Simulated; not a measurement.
Theory: DFT PBE, scalar-relativistic, plane waves, PAW. Settings: cutoff 420 eV, Γ-centred meshes spaced at most about 0.3 Å⁻¹, and about 0.25 Å⁻¹ or finer for metals (2π included), Gaussian smearing. No spin polarisation.

These are static total energies at zero pressure.

Compare these two cells of Mo₂Ru₃, each relaxed at this level.

A.

```
CELL_PARAMETERS angstrom
2.75068 0.00000 0.00000
-1.37534 2.38216 0.00000
0.00000 0.00000 22.34337
ATOMIC_POSITIONS crystal
Mo 0.00000 0.00000 0.90032
Mo 0.00000 0.00000 0.09968
Mo 0.33333 0.66667 0.21031
Mo 0.33333 0.66667 0.78969
Ru 0.00000 0.00000 0.30801
Ru 0.00000 0.00000 0.50000
Ru 0.00000 0.00000 0.69199
Ru 0.33333 0.66667 0.00000
Ru 0.33333 0.66667 0.40518
Ru 0.33333 0.66667 0.59482
```

B.

```
CELL_PARAMETERS angstrom
2.75991 0.00000 0.00000
-1.37996 2.39015 0.00000
0.00000 0.00000 22.14149
ATOMIC_POSITIONS crystal
Mo 0.33333 0.66667 0.94405
Mo 0.33333 0.66667 0.35148
Mo 0.66667 0.33333 0.05595
Mo 0.66667 0.33333 0.64852
Ru 0.33333 0.66667 0.74780
Ru 0.33333 0.66667 0.15367
Ru 0.33333 0.66667 0.54877
Ru 0.66667 0.33333 0.84633
Ru 0.66667 0.33333 0.25220
Ru 0.66667 0.33333 0.45123
```

Task: Which arrangement of the elements on these sites is preferred, and by what margin?

Result: B is lower, by 34 meV/atom. The two share one framework of sites and differ in which element sits where. A has Mo and Ru ordered on hcp sites, space group P-6m2 (No. 187), 14.6 Å³/atom and no gap on its mesh; B has Mo and Ru ordered on hcp sites, space group P-3m1 (No. 164), 14.6 Å³/atom and no gap. Counting all near atoms (those within 1.25 times the shortest distance at each site), A and B both have Mo 12, Ru 12. Even the lower one lies +0.08 eV/atom against the reference forms of the elements (uncorrected), so neither is stable at this level. In A, Mo on its first site is surrounded by 3 Ru at 2.74 Å, 6 Mo at 2.75 Å and 3 Mo at 2.94 Å; around Mo on its second site lie 3 Ru at 2.70 Å, 6 Mo at 2.75 Å and 3 Mo at 2.94 Å; around Ru on a site of symmetry 3m lie 9 Ru at 2.69–2.75 Å and 3 Mo at 2.70 Å; 3 more sites not described. In B, around Mo on its first site lie 3 Ru at 2.69 Å, 6 Mo at 2.76 Å and 3 Mo at 2.95 Å; around Mo on its second site lie 6 Ru at 2.71–2.72 Å and 6 Mo at 2.76 Å; Ru on its first site has 9 Ru at 2.70–2.76 Å and 3 Mo at 2.71 Å; 2 more sites not described. Both come from invented guesses. The lowest form computed isn't among them: it has Mo and Ru ordered on hcp sites, space group P6_3/mmc (No. 194), 14.6 Å³/atom and lies 24 meV/atom below the best shown.

Cells relaxed within their symmetry can be saddle points.
